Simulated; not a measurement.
The calculation used an electronic-structure code, DFT PBE, scalar-relativistic, plane waves, PAW. Cutoff 420 eV, Γ-centred meshes of about 0.25 Å⁻¹ or finer for metals and 0.3 Å⁻¹ for insulators (2π included), Gaussian smearing. No spin polarisation.

These are static total energies at zero pressure.

Two forms of SiGe2 were relaxed alike.

A.

```
CELL_PARAMETERS angstrom
-1.99716 5.99589 2.82743
1.99716 -5.99589 2.82743
1.99716 5.99589 -2.82743
ATOMIC_POSITIONS crystal
Si 0.88297 0.13297 0.75000
Si 0.11703 0.86703 0.25000
Ge 0.53409 0.12076 0.41332
Ge 0.46591 0.87924 0.58668
Ge 0.20744 0.12076 0.08668
Ge 0.79256 0.87924 0.91332
```

B.

```
CELL_PARAMETERS angstrom
3.99693 0.00000 0.00000
-1.99846 3.46144 0.00000
0.00000 0.00000 9.79720
ATOMIC_POSITIONS crystal
Si 0.66667 0.33333 0.46240
Si 0.33333 0.66667 0.53760
Ge 0.00000 0.00000 0.12665
Ge 0.66667 0.33333 0.21441
Ge 0.00000 0.00000 0.87335
Ge 0.33333 0.66667 0.78559
```

Problem. Which arrangement of the elements on these sites is preferred, and by what margin?

Solution. A is lower, by 5 meV/atom. The two share one framework of sites and differ in which element sits where. A has Si and Ge ordered on diamond sites, space group Imma (No. 74), 22.6 Å³/atom and a gap of 0.41 eV on its mesh; B has Si and Ge ordered on diamond sites, space group P-3m1 (No. 164), 22.6 Å³/atom and a gap of 0.23 eV. Counting Ge atoms around Si (those within 1.25 times the shortest such distance or 1.15 times the sum of covalent radii), A has Si 2 and B has Si 1. In A, Si has 2 Si at 2.40 Å and 2 Ge at 2.43 Å; around Ge lie 1 Si at 2.43 Å and 3 Ge at 2.47–2.49 Å. In B, Si is surrounded by 3 Si at 2.42 Å and 1 Ge at 2.43 Å; around Ge on its first site lie 4 Ge at 2.46–2.48 Å; Ge on its second site is surrounded by 1 Si at 2.43 Å and 3 Ge at 2.46 Å. Both come from trial cells of a structure search.

Kohn–Sham gaps at this level usually fall short of measured ones. Small gaps are read on the mesh alone, and bands can cross between its points. With atoms moved at random, A came back. B had no clear such test and can be a saddle point.

Timing: of two of the runs behind this (PBE cell relaxation; inputs of 6 atoms), the shorter took 2.9 min of wall time and the longer 13 min, on one thread of Intel Xeon at 2.5 GHz (Skylake/Cascade Lake). Launch command: `dft run input.yaml --threads 1 --pin off --max-ram 2560MiB --backend cpu --events-out ev --progress --plain --runs-dir out`. The hosts were shared with other jobs. The program was a development build.
